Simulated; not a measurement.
**How long does this run take?**

```yaml
crystal:
  lattice:
    - [6.126, 0.0, 0.0]
    - [0.0, 4.365, 0.0]
    - [0.0, 0.0, 10.136]
  atoms:
    - { symbol: Sn, position: [0.2180416989, 0.25, 0.0866517714] }
    - { symbol: Sn, position: [0.2819583011, 0.75, 0.5866517714] }
    - { symbol: Sn, position: [0.7180416989, 0.25, 0.4133482286] }
    - { symbol: Sn, position: [0.7819583011, 0.75, 0.9133482286] }
    - { symbol: Cl, position: [0.4044174215, 0.25, 0.858844036] }
    - { symbol: Cl, position: [0.0955825785, 0.75, 0.358844036] }
    - { symbol: Cl, position: [0.9044174215, 0.25, 0.641155964] }
    - { symbol: Cl, position: [0.5955825785, 0.75, 0.141155964] }
    - { symbol: F, position: [0.3923469749, 0.25, 0.5193322915] }
    - { symbol: F, position: [0.1076530251, 0.75, 0.0193322915] }
    - { symbol: F, position: [0.8923469749, 0.25, 0.9806677085] }
    - { symbol: F, position: [0.6076530251, 0.75, 0.4806677085] }
kpoints:
  mp_grid: { grid: [4, 5, 3] }
scf:
  occupations: { method: fermi_dirac, width: 0.02 }
hamiltonian:
  xc: r2scan
  pseudopotentials: { kind: paw }
output:
  forces: true
  stress: true
  populations: true
  efg:
    quadrupole_moments_barn: { Sn: -0.132, Cl: -0.08112 }
    contact_densities: true
```

The quadrupole moment typed for Sn is that of the 23.9 keV Mössbauer state of ¹¹⁹Sn; the ground state has I = 1/2 and no quadrupole moment.

```sh
dft run input.yaml --threads 1 --pin off --max-ram 2560MiB --backend cpu --events-out ev --progress --plain --runs-dir out
```

It runs on 1 thread of Intel Xeon Platinum 8375C CPU @ 2.90GHz (Ice Lake) (x86_64; 48 cores open to the job, memory cap 2.5 GiB, no GPU), a shared host with a load of 0.6 a core.

(1) Estimate the wall time and the peak memory.

Answers

(1) About 39 s of wall time (39 s of CPU time) and 1.1 GiB. The run holds 112 valence electrons in 68 bands, about 6845 plane waves a k-point and 18 irreducible k-points, and took 7 SCF iterations. Times on a shared host vary by tens of per cent.
